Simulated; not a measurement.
**What settings do to one calculation: Li started on a Zn site in spinel ZnGa2O4, 14 atoms, charge 0**

unnamed code (PAW, plane waves), atoms fixed. The base input:

```yaml
crystal:
  lattice:
    - [0.000000, 4.170008, 4.170008]
    - [4.170008, 0.000000, 4.170008]
    - [4.170008, 4.170008, 0.000000]
  atoms:
    - { symbol: Li, position: [0.122794, 0.126264, 0.124541], spin: 0.2 }
    - { symbol: Zn, position: [0.875861, 0.877564, 0.878768] }
    - { symbol: Ga, position: [0.490791, 0.505073, 0.503932] }
    - { symbol: Ga, position: [0.509007, 0.496843, 0.994242] }
    - { symbol: Ga, position: [0.505042, 0.999095, 0.495441] }
    - { symbol: Ga, position: [0.995772, 0.509245, 0.498794] }
    - { symbol: O, position: [0.262946, 0.260295, 0.260602], spin: 0.2 }
    - { symbol: O, position: [0.263460, 0.260596, 0.716616], spin: 0.2 }
    - { symbol: O, position: [0.258950, 0.719793, 0.256158], spin: 0.2 }
    - { symbol: O, position: [0.716496, 0.257836, 0.262006], spin: 0.2 }
    - { symbol: O, position: [0.739226, 0.738998, 0.282084] }
    - { symbol: O, position: [0.739188, 0.738942, 0.734411] }
    - { symbol: O, position: [0.733104, 0.283660, 0.743193] }
    - { symbol: O, position: [0.287165, 0.738854, 0.735432] }
kpoints:
  mp_grid: { grid: [2, 2, 2], shift: [0.5, 0.5, 0.5] }
hamiltonian:
  xc: pbesol
magnetization:
  spin_polarized: true
scf:
  occupations: { method: fermi_dirac, width: 0.01 }
output:
  forces: true
  eigenvalues: true
  stress: true
  populations: true
```

Command:

```sh
dft run in.yaml --threads 8 --pin off --max-ram 13300MiB --runs-dir r --events-out ev --progress --plain
```

It converged in 22 iterations and 4.9 s of wall time on 8 threads of a Neoverse-V1 processor, on a host shared with other runs; peak host memory 0.7 GiB; largest force component 1.22 eV/Å, pressure -1.06 GPa. The cutoff was the default, 420 eV. The base isn't a converged reference: it has few k points, and its atoms are unrelaxed. Each run below changes the keys shown and caps the iterations.

```tsv
run	changed	ending	iterations	free energy less the base (meV per atom)	rms change of forces (eV/Å)	change of pressure (GPa)	wall time (s, shared host)
1	max_iter 90, k points the Γ point alone	converged	51	555.1	0.565	5.84	2.8 CPU
2	ecutwfc 350 eV, dispersion d3bjatm, max_iter 80	converged	22	other zero	0.017	-2.58	4.1 CPU
3	width 0.001 eV, max_iter 100	converged	25	0.1	0.024	0.00	5.1 CPU
4	max_iter 100, k points a 1×1×2 mesh centred on Γ	converged	40	277.2	0.341	3.05	2.9 CPU
5	max_iter 9	not converged	–	–	–	–	–
6	ecutrho_ratio 3, max_iter 2, k points the Γ point alone	not converged	–	–	–	–	–
7	ecutrho_ratio 2, max_iter 100	converged	23	-9.9	0.009	1.26	5.1 CPU
8	ecutwfc 180 eV, max_iter 90	converged	21	11377.7	1.056	24.83	1.6 CPU
```

«Other zero»: another functional, charge or dispersion term moves the zero of energy, so the difference says nothing of accuracy.

**Question.** Which changes leave the result alone, and which of the same physical model moves the forces most?

**Answer.** None leaves the forces within 0.002 eV/Å. Run 8 (ecutwfc 180 eV, max_iter 90) moves them most among the runs with the same functional, charge and dispersion term, by 1.056 eV/Å.

**Question.** Why did some runs give no result?

**Answer.** - run 5: did not converge after 9 iterations: dr2 = 3.52e-2 (threshold 1.00e-7), under the density mixer `msr1`, which `scf.mixing.algorithm: auto` chose by the deck's other keys (type `scf.mixing.algorithm: msr1` to keep it);
- run 6: did not converge after 2 iterations: dr2 = 5.42e0 (threshold 1.00e-7), under the density mixer `msr1`, which `scf.mixing.algorithm: auto` chose by the deck's other keys (type `scf.mixing.algorithm: msr1` to keep it);
